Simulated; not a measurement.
**Relaxing rubidium (dhcp)**

Theory: DFT, PBE, plane waves (420 eV) with PAW, scalar-relativistic.

k-point mesh 7×7×2, Fermi-Dirac smearing 0.1 eV, no spin polarisation. Cell and atoms relax.

Starting structure:

```
CELL_PARAMETERS angstrom
4.97566 0.00000 0.00000
-2.48783 4.30905 0.00000
0.00000 0.00000 16.25051
ATOMIC_POSITIONS crystal
Rb 0.00000 0.00000 0.00000
Rb 0.00000 0.00000 0.50000
Rb 0.33333 0.66667 0.25000
Rb 0.66667 0.33333 0.75000
```

Problem. What cell does the relaxation end in?

Solution. P6_3/mmc with a = 5.037 Å, c = 16.618 Å (c/a = 3.299); 91.29 Å³ per atom against 87.10 at the start (4.8 %).

Problem. How much energy does the relaxation gain?

Solution. 2.1 meV per atom.

Time and hardware: the PBE relaxation behind this (4 atoms in its input) took 28 s of wall time on one thread of Intel Xeon Platinum 8259CL (Skylake/Cascade Lake). The host was shared, so the time is rough. The program was a development build.
